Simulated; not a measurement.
Zincblende InP, relaxed with r2SCAN. Space group F-43m (No. 216), cubic; a = 5.908 Å in the conventional setting, 25.77 Å³ an atom. Around In lie 4 P at 2.56 Å; around P lie 4 In at 2.56 Å.

The axes x, y and z are those of this cell:
```xyz
2
Lattice="0.0000 2.9538 2.9538 2.9538 0.0000 2.9538 2.9538 2.9538 0.0000" Properties=species:S:1:pos:R:3 pbc="T T T"
In    0.0000    0.0000    0.0000
P     1.4769    1.4769    1.4769
```

Unstrained: PBE gives a direct gap of 0.586 eV at Γ. The r2SCAN gap is direct at Γ: 1.026 eV. HSE06 gives a direct gap of 1.357 eV at Γ. Meshes: PBE 8×8×8, r2SCAN 8×8×8, HSE06 6×6×6. Strains are changes of length per length. After each strain the atoms were relaxed again with r2SCAN within the symmetry that the strain leaves, so tilts or polar shifts that break it weren't tested; points keep the names that they have in the unstrained zone. Spin-unpolarised throughout; all numbers are computed.

(1) Estimate what epitaxial -1.54 % in the plane normal to [111], free normal strain +0.90 % does to the gap.

(2) Estimate what biaxial -5.86 % in x and y, z held does to the gap.

(3) One strain changed the r2SCAN stress by xx -1.78, yy -0.92, zz -0.92 GPa (compression positive) and the gap by -0.131 eV (PBE), -0.139 eV (r2SCAN), -0.145 eV (HSE06). Which kind of strain was it, and roughly how large?

Answers

(1) PBE: the gap goes from 0.586 to 0.635 eV (+0.049 eV); with r2SCAN the top three valence levels at Γ, degenerate before, become 2+1 from the top over 177 meV. r2SCAN: the gap goes from 1.026 to 1.078 eV (+0.052 eV). HSE06: the gap goes from 1.357 to 1.416 eV (+0.059 eV). The r2SCAN energy rises by 5.6 meV an atom.

(2) PBE: the gap goes from 0.586 to 1.109 eV (+0.523 eV); with r2SCAN the top three valence levels at Γ, degenerate before, become 2+1 from the top over 355 meV. r2SCAN: the gap goes from 1.026 to 1.588 eV (+0.562 eV). HSE06: the gap goes from 1.357 to 1.943 eV (+0.586 eV). The r2SCAN energy rises by 95.5 meV an atom.

(3) Uniaxial +1.85 % along x, other directions held. The pattern of the stress gives the kind; the size needs the stiffness, so it is an estimate.

No spin-orbit coupling is included; it can move band edges with weight on the heavy atoms by tenths of an eV.

The meshes of the hybrids are coarse, so their gaps aren't converged to the digits shown.

The splittings at Γ are without spin-orbit coupling, which regroups them where it is of like size or larger.

Wall-clock times with 2 atoms in the input: PBE single point (4 runs), 2.8 to 3.1 s each; r2SCAN single point (4 runs), 5.1 to 7.3 s each; HSE06 single point (4 runs), 65 s to 1.9 min each. They ran on 4 threads of Arm Neoverse N1 or Intel Xeon at 2.5 GHz (Skylake/Cascade Lake). Launch command of the longest: `dft run input.yaml --threads 4 --pin off --max-ram 4608MiB --backend cpu --events-out ev --progress --plain --runs-dir out`. Each time covers all that its run computed. The hosts were shared with other jobs. The program was a development build.
